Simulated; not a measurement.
input.yaml

```yaml
crystal:
  lattice:
    - [0.0, 4.8965814161, 4.8965814161]
    - [4.8965814161, 0.0, 4.8965814161]
    - [4.8965814161, 4.8965814161, 0.0]
  atoms:
    - { symbol: Hg, position: [0.125, 0.125, 0.125] }
    - { symbol: Hg, position: [0.875, 0.875, 0.875] }
hamiltonian:
  xc: rpbe
  pseudopotentials:
    kind: paw
    paw:
      Hg: "pseudopotentials/Hg.paw"
basis:
  ecutwfc: 420
  fft_grid_basis: typed
kpoints:
  mp_grid: { grid: [6, 6, 6], shift: [0, 0, 0] }
magnetization:
  spin_polarized: false
scf:
  occupations: { method: fermi_dirac, width: 0.1 }
  lower_state_search: "off"
output:
  stress: true
  write_density: true
  write_potential: true
  elf: true
  volumetric_format: npy
```

and its output:

```
Engine: dft, aarch64-unknown-linux-gnu
Pseudopotentials: kind: paw
Pseudopotential: Hg, paw, valence charge 20, recommended cutoff 420 eV (normal) 
Functional definition: RPBE
  parameter kappa = 0.804
  parameter beta = 0.06672455060314922
  exchange = rpbe_x(kappa = kappa, mu = beta*pi^2/3)
  correlation = pbe_c(beta = beta)
Crystal: 2 atoms, lattice volume = 234.806 Å³
Basis set: ecut = 420 eV, 4621 PW (Γ)
Bands: 24, of which v1, the nominal top of the filled ones, is band 20 counted from 1 (19 counted from 0)
Symmetry: 48 space group operations
Space group: Fd-3m (ITA 227), of the structure as read, at distance tolerance 6.2e-5 Å
k-points: 16 of 216
Non-local potential: Hg, projectors of the file, l = 0: 3, l = 1: 2, l = 2: 2, l = 3: 1
PAW form: soft (Blöchl's): semilocal exchange-correlation on the pseudo side does not see the compensation charge
PAW frozen core: Hg, regenerated for the run's functional, and the local potential with it (the file was generated under x = pbe(κ = 0.804, μ = 0.2195149727645171), c = pbe(β = 0.06672455060314922))
PAW one-centre angular grid: Hg, 590 points (default); XC on 64 Gauss nodes
Initial density: superposition of atomic densities (neutral atoms: chi_scale 0, normalization atom), corrected by the library's trained network
Initial wavefunctions: pseudopotential atomic-orbital guess
Functional: x = rpbe, c = pbe(β = 0.06672455060314922)
SCF iter   1: F=—  HF=-27656.596879 eV  |F-HF|=—  |Δ(HF+E_count)|=         —  Δρ=1.35e-3  dr2=7.15e-3  ethr=1.77e-3  ⟨swp⟩=5.8  Hψ=1598  notcnv=0
SCF iter   2: F=—  HF=-27656.596498 eV  |F-HF|=—  |Δ(HF+E_count)|=   3.81e-4  Δρ=4.68e-4  dr2=8.33e-4  ethr=1.79e-5  ⟨swp⟩=2.0  Hψ=708  notcnv=0
SCF iter   3: F=—  HF=-27656.596733 eV  |F-HF|=—  |Δ(HF+E_count)|=   2.35e-4  Δρ=2.03e-4  dr2=1.36e-4  ethr=2.08e-6  ⟨swp⟩=3.0  Hψ=576  notcnv=0
SCF iter   4: F=—  HF=-27656.596857 eV  |F-HF|=—  |Δ(HF+E_count)|=   1.24e-4  Δρ=3.78e-5  dr2=3.36e-6  ethr=3.41e-7  ⟨swp⟩=2.0  Hψ=576  notcnv=0
SCF iter   5: F=—  HF=-27656.596782 eV  |F-HF|=—  |Δ(HF+E_count)|=   7.51e-5  Δρ=8.07e-6  dr2=1.14e-7  ethr=8.41e-9  ⟨swp⟩=2.0  Hψ=576  notcnv=0
SCF iter   6: F=-27656.596782 eV  HF=-27656.596782 eV  |F-HF|=7.99e-9  |Δ(HF+E_count)|=   3.29e-8  Δρ=7.50e-7  dr2=1.82e-9  ethr=2.50e-10  ⟨swp⟩=10.4  Hψ=2655  notcnv=0
SCF 1 converged in 6 iterations: F = -27656.596782 eV  dr2 = 1.82e-9
WARN: The output density's exchange-correlation potential varies sharply where the density is thin. Do not read a vacuum level from v_tot or v_xc, or from such a field of the output density. On a cell that repeats whose density bears no net charge and no dipole along the vacuum's axis use v_es (v_loc + v_h of the components); under efield.dipole_correction with no amplitude use v_es + v_field, which holds any external_charges[].barrier, or the levels of the report's work_function block, which leave it out; under a non-zero efield.amplitude the vacuum is tilted and has no level; on a cell that repeats and bears such a dipole with no correction it is tilted too, and efield.dipole_correction with no amplitude gives each side of its ramp a level where efield: is served; in a cell that repeats whose density bears a net charge (total_charge, or a fill off its count) it is curved and has none; of a slab under crystal.periodic whose density bears no net charge use v_es, which has a level on each side, short of where the two are joined; of another it falls or rises all the way out and has none; of a slab beside external_charges read slab_vacuum_level instead, which it has where they leave it neutral. The grid or the basis barely resolves most such structure, and the values can differ between equally converged runs; as a rule a tighter scf.convergence.dr2_threshold does not remove it. Where the density itself ripples (under the LDA too) a higher basis.ecutwfc lessens it. The files hold the spikes' plane waves up to the density's cutoff. Files: v_tot_of_output_density and the like, and their columns of v_z.tsv (output.write_potential); v_xc_of_output_density and the like, and their columns of v_comp_z.tsv (output.write_potential_components). Measured: with its Gaussian average of σ = 0.25 Å subtracted twice, the exchange-correlation potential is over 0.1 eV at 5174 of the grid points where the equally averaged density (valence and model cores) is under 1e-3 e/Å³, and 6.73 eV at the most among them, at an averaged density of 9.6e-5 e/Å³. The input density's (outcome.potential() and, of a run that writes arrays, v_tot and v_xc) is over 0.1 eV, so measured, at 5174 points of its own thin density, 6.51 eV at the most. See output.write_potential in the manual, Limitations
SCF converged after 6 iterations
Free energy (F): -27656.596782 eV
Harris-Foulkes:  -27656.596782 eV  (|F-HF|=7.99e-9)
Internal energy: -27656.596782 eV  (E = F + TS)
E sigma→0 (E₀):  -27656.596782 eV
Entropy (-TS):   -0.000000 eV (-0.000 meV/atom)
Fermi energy:    -0.299893 eV
--- Per-component energies (eV) ---
  E_band       = -1339.690004
  E_kinetic    = 1211.629121
  E_local      = -9681.004273  (includes V_loc(G=0)·N_el)
  E_nonlocal   = 144.597156
  E_hartree    = 4199.672009
  E_xc         = -441.083239
  E_vxc        = -522.463226  (∫ρ·V_xc dr)
  E_paw        = -19922.044181  (= ΣΔE_a)
  E_vpaw       = -891.798867  (= ΣTr[D̂ρ^β])
  E_aug_tail   = 0.001891  (compensation charges beyond the density's cutoff)
  E_ewald      = -3168.250480
  E_core_change = -0.114787  (= ΣΔE_core)
  E_smearing   = -0.000000  (= −TS)
  E_closure    = 0.000000  (closes the sum)
  Σ components = -27656.596782   (vs F -27656.596782, Δ=0.00e0)
--- Stress (GPa, compression-positive) ---
        0.062993      -0.000000       0.000000
       -0.000000       0.062993      -0.000000
        0.000000      -0.000000       0.062993
  P = ⅓ Tr σ = 0.0630 GPa (0.630 kbar)
--- Band table (eV; the first three rows and the last of 16) ---
  k-point 0: bands = ["-114.0892", "-114.0892", "-62.5789", "-62.5789", "-62.5789", "-62.5788", "-62.5788", "-62.5788", "-6.0812", "-6.0812", "-6.0812", "-6.0721", "-6.0721", "-5.9926", "-5.9926", "-5.9915", "-5.9915", "-5.9915", "-3.7204", "-1.9875", "3.0017", "3.0017", "3.0017", "3.8213"]
  k-point 1: bands = ["-114.0892", "-114.0892", "-62.5789", "-62.5789", "-62.5789", "-62.5788", "-62.5788", "-62.5788", "-6.0860", "-6.0860", "-6.0802", "-6.0654", "-6.0654", "-6.0013", "-6.0013", "-5.9941", "-5.9839", "-5.9839", "-3.6478", "-2.0979", "2.5542", "2.8345", "2.8345", "3.6778"]
  k-point 2: bands = ["-114.0892", "-114.0892", "-62.5789", "-62.5789", "-62.5789", "-62.5788", "-62.5788", "-62.5788", "-6.0898", "-6.0898", "-6.0782", "-6.0587", "-6.0587", "-6.0076", "-6.0076", "-5.9993", "-5.9791", "-5.9791", "-3.4637", "-2.3550", "1.9989", "2.6220", "2.6220", "4.2547"]
  k-point 15: bands = ["-114.0892", "-114.0892", "-62.5789", "-62.5789", "-62.5788", "-62.5788", "-62.5787", "-62.5787", "-6.0981", "-6.0981", "-6.0550", "-6.0550", "-6.0325", "-6.0325", "-6.0191", "-6.0191", "-5.9692", "-5.9692", "-2.9422", "-2.9422", "1.8216", "1.8216", "3.2660", "3.2660"]
```

The RPBE equation of state behind this (2 atoms in its input) took 2.4 s of wall time on 2 threads (processor not recorded). The program was a development build.
